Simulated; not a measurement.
Theory: DFT PBE, scalar-relativistic, plane waves, PAW. All cells share a 420 eV cutoff and Γ-centred k meshes spaced about 0.3 Å⁻¹ or finer (0.25 for metals, 2π included). No spin polarisation.

Relaxed forms of InSbO2:

Cell 1.

```
CELL_PARAMETERS angstrom
4.27689 0.00000 0.00000
0.00000 5.99187 0.00000
0.00000 0.00000 6.85514
ATOMIC_POSITIONS crystal
In 0.75000 0.27052 0.25436
In 0.25000 0.72948 0.25436
Sb 0.75000 0.77991 0.81308
Sb 0.25000 0.22009 0.81308
O 0.75000 0.69530 0.08831
O 0.75000 0.12014 0.84425
O 0.25000 0.30470 0.08831
O 0.25000 0.87986 0.84425
```

Cell 2.

```
CELL_PARAMETERS angstrom
1.68508 -2.87718 0.00000
1.68508 2.87718 0.00000
0.00000 0.00000 13.63444
ATOMIC_POSITIONS crystal
In 0.00000 0.00000 0.50000
In 0.00000 0.00000 0.00000
Sb 0.66588 0.33412 0.75000
Sb 0.33412 0.66588 0.25000
O 0.66596 0.33404 0.58173
O 0.33404 0.66596 0.08173
O 0.66596 0.33404 0.91827
O 0.33404 0.66596 0.41827
```

Cell 3.

```
CELL_PARAMETERS angstrom
3.87348 -5.26976 0.00000
3.87348 5.26976 0.00000
-3.74571 0.00000 3.96117
ATOMIC_POSITIONS crystal
In 0.36183 0.63818 0.25000
In 0.63818 0.36183 0.75000
Sb 0.09110 0.90890 0.75000
Sb 0.90890 0.09110 0.25000
O 0.22620 0.23268 0.73195
O 0.76732 0.77380 0.76805
O 0.23268 0.22620 0.23195
O 0.77380 0.76732 0.26805
```

Q: How do gap and energy differ between these forms?

A: Gaps on the mesh: 1.47 eV for cell 1, 0.44 eV for cell 3, none for cell 2. Lowest in energy is cell 2; cell 3 lies 83 meV/atom higher and cell 1 lies 124 meV/atom higher. The widest gap doesn't belong to the lowest form. Counting O atoms around In and Sb (those within 1.25 times the shortest such distance or 1.15 times the sum of covalent radii; a plus sign parts nearer from farther groups; the shortest distance is added where it is long for a bond): cell 1 (Pma2, 22.0 Å³/atom) has In 2+2, Sb 4; cell 2 (Cmcm, 16.5 Å³/atom) has In 6, Sb 2; cell 3 (C2/c, 20.2 Å³/atom) has In 4 from 2.5 Å, Sb 4.

Gaps are read on each cell's k mesh and can be smaller between its points; Kohn–Sham gaps at this level usually fall short of measured ones, and a small gap can close altogether. No dispersion correction is applied, so the spacing and binding between layers, chains or molecules are poorly described (Pma2, C2/c), and this can change margins and order among such cells. Spin–orbit coupling, which can matter for Sb, is left out. With atoms moved at random, cell 2 ended within 5 meV/atom of its own energy, in a cell of lower symmetry. With atoms moved at random, cell 3 came back. Cell 1 had no clear such test and can be a saddle point. Some candidate types were left out of the draw beforehand, so a known form may be missing.

Time and hardware: 3 of the runs behind this (PBE cell relaxation; inputs of 8 to 24 atoms) took 2.9 to 4.8 min of wall time each, on 1 to 4 threads of AMD EPYC 9R45 (Zen 5). Launch command of the longest: `dft run input.yaml --threads 4 --pin off --max-ram 10240MiB --backend cpu --events-out ev --progress --plain --runs-dir out`. The hosts were shared, so the times are rough. The program was a development build.
